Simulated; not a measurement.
# A single-point run on CuF2, rutile type

One self-consistent run on CuF2, rutile type (a borrowed structure type, volume estimated), nothing relaxed, to see whether it is a metal or has a gap, how the charge is shared and how far the cell is from equilibrium.

Computed, not measured: unnamed code, DFT, PBE, collinear spin, plane waves, PAW.

1 further run of the same task is left out (set aside as unsound or not needed).

## (1) The cell

It takes space group P4_2/mnm (No. 136, tetragonal). The conventional cell has a = 4.886 Å, b = 4.886 Å, c = 3.212 Å, α = 90.00°, β = 90.00°, γ = 90.00°. Cu (site symmetry mmm) has 6 F at 2.10 Å as nearest neighbours. F (site symmetry m2m) has 3 Cu at 2.10 Å as nearest neighbours.

Structure file:

```
Cu F
1.0
     4.88639    0.00000    0.00000
     0.00000    4.88639    0.00000
     0.00000    0.00000    3.21208
Cu F
2 4
Direct
  0.00000 0.00000 0.00000
  0.50000 0.50000 0.50000
  0.30400 0.30400 0.00000
  0.69600 0.69600 0.00000
  0.80400 0.19600 0.50000
  0.19600 0.80400 0.50000
```

It is a restart: the density comes from an earlier run on this cell. In it: Cu1 up, Cu2 up. Earlier runs from 11 starts met 2 states, and this was the lowest.

## (2) Self-consistent run

input.yaml

```yaml
crystal:
  lattice:
    - [4.88639037, 0.0, 0.0]
    - [0.0, 4.88639037, 0.0]
    - [0.0, 0.0, 3.2120769]
  atoms:
    - { symbol: Cu, position: [0.0, 0.0, 0.0], spin: 1.0 }
    - { symbol: Cu, position: [0.5, 0.5, 0.5], spin: 1.0 }
    - { symbol: F, position: [0.304, 0.304, 0.0] }
    - { symbol: F, position: [0.696, 0.696, 0.0] }
    - { symbol: F, position: [0.804, 0.196, 0.5] }
    - { symbol: F, position: [0.196, 0.804, 0.5] }
kpoints:
  mp_grid: { grid: [5, 5, 7], shift: [0, 0, 0] }
  band_path:
    path:
      - [0.0, 0.0, 0.0]
      - [0.0, 0.5, 0.0]
      - [0.5, 0.5, 0.0]
      - [0.0, 0.0, 0.0]
      - [0.0, 0.0, 0.5]
      - [0.0, 0.5, 0.5]
      - [0.5, 0.5, 0.5]
      - [0.0, 0.0, 0.5]
      - [0.0, 0.5, 0.0]
      - [0.0, 0.5, 0.5]
      - [0.5, 0.5, 0.0]
    npoints: 6
magnetization:
  spin_polarized: true
scf:
  occupations: { method: fermi_dirac }
  lower_state_search: "off"
  max_iter: 200
hamiltonian:
  pseudopotentials: { kind: paw }
  xc: pbe
basis:
  ecutwfc: 420
  fft_grid_basis: typed
output:
  forces: true
  stress: true
  eigenvalues: true
  bader: true
  populations: true
  elf: true
  write_potential: true
  volumetric_format: npy
  dos:
    e_range: [-12, 8]
    de: 0.05
    projected: { site_lists: { Cu: [Cu], F: [F] } }
checkpoint:
  read: saved_state
```

**Question.** What will these runs give? Wanted: largest force; pressure; character; gap of spin up; Bader charges; net moment; largest moment.

**Answer**, as computed:

```
                                                 quantity                        value
                                            largest force              0.169 eV/Å on F
                                                 pressure                     -6.9 GPa
           formation energy (elements from separate runs)                -1.47 eV/atom
                                                character                   half-metal
density of states, mean within 0.25 eV of the Fermi level          2.9 per eV per cell
                                           gap of spin up                      3.09 eV
                                            Bader charges          Cu +1.34, F -0.67 e
                                               net moment             1.99 μB per cell
                                           largest moment  0.73 μB on Cu (Bader basin)
```

In words: It is a half-metal: only one spin has states at the Fermi level; within 0.25 eV of the Fermi level the density of states averages 2.9 per eV per cell, mostly Cu d (72 %) and F p (27 %). Set against separate runs on the elements (Cu fcc, F2 molecule), it forms at -1.47 eV per atom, a bound cell by that test. Spin sits mostly on Cu (0.73 μB); the arrangement is parallel, with 1.99 μB net per cell. By Bader's partition Cu gives up most (+1.34 e) and F takes most (-0.67 e).

Keep in mind: a 3d oxide or halide that comes out metallic without a U or exact exchange, which may be an insulator in nature.

The run behind this (6 atoms in its input) took 69 s on one thread (processor not recorded). The program was a development build.
